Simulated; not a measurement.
Method: DFT PBE, scalar-relativistic, plane waves, PAW. All cells share a 420 eV cutoff and Γ-centred k meshes spaced about 0.3 Å⁻¹ or finer (0.25 for metals, 2π included). No spin polarisation.

Temperature and zero-point effects are left out.

Compare these two cells of Hf3O, each relaxed at this level.

A.

```cif
data_structure
_symmetry_space_group_name_H-M 'P-31c'
_symmetry_Int_Tables_number 163
_cell_length_a 5.5934
_cell_length_b 5.5934
_cell_length_c 10.2698
_cell_angle_alpha 90.000
_cell_angle_beta 90.000
_cell_angle_gamma 120.000
_cell_volume 278.26
loop_
_atom_site_label
_atom_site_type_symbol
_atom_site_symmetry_multiplicity
_atom_site_Wyckoff_symbol
_atom_site_fract_x
_atom_site_fract_y
_atom_site_fract_z
_atom_site_occupancy
Hf1 Hf 12 i 0.66551 0.66874 0.12423 1
O1 O 2 b 0.00000 0.00000 0.00000 1
O2 O 2 c 0.33333 0.66667 0.25000 1
```

B.

```cif
data_structure
_symmetry_space_group_name_H-M 'R-3c:H'
_symmetry_Int_Tables_number 167
_cell_length_a 5.5968
_cell_length_b 5.5968
_cell_length_c 15.4014
_cell_angle_alpha 90.000
_cell_angle_beta 90.000
_cell_angle_gamma 120.000
_cell_volume 417.79
loop_
_atom_site_label
_atom_site_type_symbol
_atom_site_symmetry_multiplicity
_atom_site_Wyckoff_symbol
_atom_site_fract_x
_atom_site_fract_y
_atom_site_fract_z
_atom_site_occupancy
Hf1 Hf 18 e 0.33702 0.00000 0.25000 1
O1 O 6 b 0.66667 0.33333 0.33333 1
```

Question: Which would you expect to be lower, and how large is the difference?

Answer: They are level within the accuracy (1 meV/atom apart, with B the lower in these runs). A has space group P-31c (No. 163), 17.4 Å³/atom and no gap on its mesh; B has the anti-AlF3 type, space group R-3c (No. 167), 17.4 Å³/atom and no gap. In A, Hf has 2 O at 2.26 Å and 12 Hf at 3.16–3.26 Å; around O on a site of symmetry -3 lie 6 Hf at 2.26 Å; O on a site of symmetry 32 has 6 Hf at 2.26 Å. In B, Hf is surrounded by 2 O at 2.26 Å and 12 Hf at 3.17–3.27 Å; around O lie 6 Hf at 2.26 Å. Both come from trial cells of a structure search.

The k mesh leaves some 4 meV/atom of noise in the energy of each metallic cell. These runs have no spin–orbit coupling, which can matter for Hf. Cells relaxed within their symmetry can be saddle points.

Wall time of the runs, where recorded: PBE cell relaxation (2 runs, 8 to 16 atoms), 3.1 to 9.3 min each on one thread; PBE phonon run, 11 min on 3 threads. They ran on Arm Neoverse V2. Launch command of the longest: `dft run input.yaml --threads 3 --pin off --max-ram 7680MiB --backend cpu --events-out ev --progress --plain --runs-dir out`. This isn't a like-for-like benchmark. The hosts were shared with other jobs. The program was a development build.
